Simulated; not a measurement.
AlGaN2, ordered on the rocksalt lattice (R-3m) with 4 atoms a cell, relaxed with r2SCAN: 4 runs, each a calculation of independent-particle optics. Space group R-3m (No. 166), trigonal; conventional cell a = 2.921 Å, c = 14.312 Å, 8.81 Å³ an atom. Al is surrounded by 6 N at 2.04 Å; Ga is surrounded by 6 N at 2.09 Å; N is surrounded by 3 Al at 2.04 Å and 3 Ga at 2.09 Å. Note: simulated data, non-magnetic, for a generated structure that need not be the stable one.

```
Al Ga N
1.0
     1.46028    0.84309    4.77069
    -1.46028    0.84309    4.77069
     0.00000   -1.68618    4.77069
Al Ga N
1 1 2
Direct
  0.00000 0.00000 0.00000
  0.50000 0.50000 0.50000
  0.25340 0.25340 0.25340
  0.74660 0.74660 0.74660
```

On meshes this coarse, single peaks can be features of the mesh. No local fields, no excitons; the zone sum runs over the cells of the mesh, and ε∞ includes the bands left out of the spectrum. Up to four peaks are listed, those above 15 % of the tallest and inside the complete range; the four can differ from row to row. Rows marked drawn have settings drawn at random (some not listed).

```tsv
functional	k mesh	broadening (eV)	scissors (eV)	range (eV)	settings	direct gap on the mesh before scissors (eV)	ε∞ xx	ε∞ yy	ε∞ zz	complete up to (eV)	tallest peaks of mean ε₂ (eV)
PBE	8×8×8	0.1	0.00	0–15	chosen	2.91	6.41	6.41	6.55	15.0	6.85 7.95 10.35 11.30
r2SCAN	8×8×8	0.1	0.00	0–15	chosen	3.58	5.67	5.67	5.78	15.0	7.55 8.80 10.50 11.20
LDA	6×6×6	0.03	0.60	0–20	drawn	2.72	6.17	6.17	6.30	20.0	7.40 8.40 10.20 10.80
```

**Question.** Estimate from these rows what the further settings give.
```tsv
functional	k mesh	broadening (eV)	scissors (eV)	range (eV)	settings
PBE	8×8×8	0.1	1.42 (to HSE06)	0–15	chosen
```

**Answer.**
```tsv
functional	k mesh	broadening (eV)	scissors (eV)	range (eV)	settings	direct gap on the mesh before scissors (eV)	ε∞ xx	ε∞ yy	ε∞ zz	complete up to (eV)	tallest peaks of mean ε₂ (eV)
PBE	8×8×8	0.1	1.42 (to HSE06)	0–15	chosen	2.91	5.64	5.64	5.74	15.0	8.25 9.35 11.75 12.70
```

The fundamental gap is indirect (2.43 eV with PBE on 8×8×8); the table holds the direct one.

Run times: 4 timed runs behind this (inputs of 4 atoms) took 12 to 23 s of wall time each, on 4 threads of Arm Neoverse V2. Launch command: `dft run input.yaml --threads 4 --pin off --max-ram 3686MiB --backend cpu --events-out ev --progress --plain --runs-dir out`. The hosts were shared, and the program was a development build.
